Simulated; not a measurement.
A series in volume per atom on LaCl₃

Plane-wave density functional theory, PAW datasets, Gaussian smearing 0.05 eV: one cell in which all forces lie under 0.002 eV/angstrom; stress (xx yy zz yz xz xy) and pressure positive in compression; site moments are of spin alone; formation energy from the elements run alike, uncorrected. The results are calculated, by an electronic-structure code.

Cell of the first row (space group Fm-3m, No. 225):
```
CELL_PARAMETERS angstrom
0.00000 3.31770 3.31770
3.31770 0.00000 3.31770
3.31770 3.31770 0.00000
ATOMIC_POSITIONS crystal
La 0.00000 0.00000 0.00000
Cl 0.50000 0.50000 0.50000
Cl 0.25000 0.25000 0.25000
Cl 0.75000 0.75000 0.75000
```

Settings of every row: paw set soft_2; functional PBEsol; spin treatment none; moment partition spheres; spin axis none; wave cutoff 420 eV; k mesh 8x8x8; SCF start atoms; lower state search light; symmetry use detected.

Atom first moment, atom hubbard u: 0 on all atoms.

Limits: the cell comes from a prototype or a list of computed structures and needn't be the stable phase.

| row | volume per atom (Å³) | formation energy (eV per atom) | pressure (GPa) | energy above relaxed cell (meV per atom) |
| --- | --- | --- | --- | --- |
| 1 | 18.259 | -2.0447 | 15.74 | 133.68 |
| 2 | 20.174 | ? | ? | ? |
| 3 | 20.549 | -2.1704 | 3.10 | 7.98 |
| 4 | 20.977 | -2.1765 | 1.46 | 1.92 |
| 5 | 21.406 | -2.1784 | 0.00 | 0 |
| 6 | 21.446 | -2.1784 | -0.13 | 0.02 |
| 7 | 21.834 | -2.1766 | -1.31 | 1.78 |
| 8 | 22.262 | -2.1715 | -2.48 | 6.88 |

Question: what formation energy and pressure should row 2 give?

Worked fit of formation energy. Take u = (V_r/V)^(2/3) − 1 with V_r = 21.406 Å³ an atom, which is twice the finite (Eulerian) strain; such expansions in the strain, on which the Birch-Murnaghan equation of state is built, carry the rest volume and the bulk modulus. The shown rows have u = 0.11183, 0.02761, 0.01359, 0, -0.00124, -0.01311, -0.0258. Least squares give formation energy = −2.17841 − 0.00029 × u + 10.4384 × u² + 2.288 × u³ eV per atom; a parabola predicts inner rows, each left out in turn, worse (root mean square 0.00011 against 3.6e-05 eV per atom). All shown rows lie on it to the printed digit. The withheld row has u = 0.04031, so the fit gives −2.17841 − 0.00029 × (0.04031) + 10.4384 × (0.04031)² + 2.288 × (0.04031)³ = -2.1613 eV per atom.

The calculation gave -2.1613 eV per atom. The fit meets it to the printed digit.

Worked fit of pressure. Take u = (V_r/V)^(2/3) − 1 with V_r = 21.406 Å³ an atom, which is twice the finite (Eulerian) strain; such expansions in the strain, on which the Birch-Murnaghan equation of state is built, carry the rest volume and the bulk modulus. The shown rows have u = 0.11183, 0.02761, 0.01359, 0, -0.00124, -0.01311, -0.0258. Least squares give pressure = −0.002 + 103.71 × u + 304.32 × u² + 242.1 × u³ GPa; a parabola predicts inner rows, each left out in turn, worse (root mean square 0.011 against 0.0056 GPa). All shown rows lie on it to the printed digit. The pressure vanishes at u = 0.0000, or V = 21.41 Å³ an atom, and there the bulk modulus at fixed shape and fractions is B = −V dP/dV = (2/3)(1 + u) dP/du = 69.1 GPa. The withheld row has u = 0.04031, so the fit gives −0.002 + 103.71 × (0.04031) + 304.32 × (0.04031)² + 242.1 × (0.04031)³ = 4.69 GPa.

The calculation gave 4.69 GPa. The fit meets it to the printed digit.

The other values of row 2: energy above relaxed cell 17.06 meV per atom.

Run times: 8 timed runs behind this (PBEsol single point; inputs of 4 atoms) took 1.5 to 2 s of wall time each (median 1.7 s), on 4 threads (processor not recorded). The program was a development build.
